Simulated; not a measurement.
TiO in the zincblende structure

Level of theory: DFT, PBE+U (U_eff = 3 eV on Ti 3d), scalar-relativistic, collinear spin; plane waves to 420 eV with PAW datasets, 10×10×10 k-mesh, Gaussian smearing of 0.05 eV; PAW files: the program's generated set soft_2.

```
Ti O
1.0
     0.00000    2.40357    2.40357
     2.40357    0.00000    2.40357
     2.40357    2.40357    0.00000
Ti O
1 1
Direct
  0.00000 0.00000 0.00000
  0.25000 0.25000 0.25000
```

The start was a prototype's sites filled with these elements. The Crystallography Open Database lists the compound in space groups C2/m, P-6m2, so this is a trial structure.

Magnetic state: ferromagnetic, site spin moments Ti 1.10 μB.

The run above is the reference. The same cell was run again with other input settings; several of them aren't fit for production, so the rows show the settings' effect and aren't properties of the material.

```tsv
keys changed	outcome	ΔE (meV/atom)	P (GPa)	gap on the mesh (eV)	cell moment (μB)	largest force component (eV/Å)	SCF iterations	rough core-seconds	new warnings
none (reference)	converged	0.0	0.0	metal	1.97	0.000	–	–	–
```

ΔE is the energy with the smearing extrapolated to zero. It is left out where the change alters the Hamiltonian or the spin treatment. The varied runs start from atomic densities (corrected by the program's trained start where that serves), with the default search for lower states unless a row changes it, while the reference went on from a saved state, so a magnet may end in another state whatever the setting.

Task: What happens with these changes: scf.algorithm: "density_mixing"?

Result: outcome converged, ΔE (meV/atom) 80.6, P (GPa) 4.1, gap on the mesh (eV) metal, cell moment (μB) 2.00, largest force component (eV/Å) 0.000, SCF iterations 31, rough core-seconds 15.

Task: What happens with these changes: hamiltonian.hubbard: {"sites": [{"species": "Ti", "l": "d", "u_eff": 3.0}]} → {"sites": [{"species": "Ti", "l": "d", "u_eff": 8.0}], "double_counting": "fll"}?

Result: outcome converged, P (GPa) 21.6, gap on the mesh (eV) 0.40, cell moment (μB) 2.00, largest force component (eV/Å) 0.000, SCF iterations 18, rough core-seconds 25.

6 further runs (cut off, refused for memory, with changed atoms or starts, or in doubt) are left out.

Of the reference: With a Hubbard U or exact exchange the result depends on the state in which the open shell ends, and a lower one can't be excluded. The order of the orbitals lowers the symmetry, along an axis that is one of several equivalent ones. Site moments are of spin, integrated over atomic spheres. The moments were started parallel, and the real magnetic order may be another.
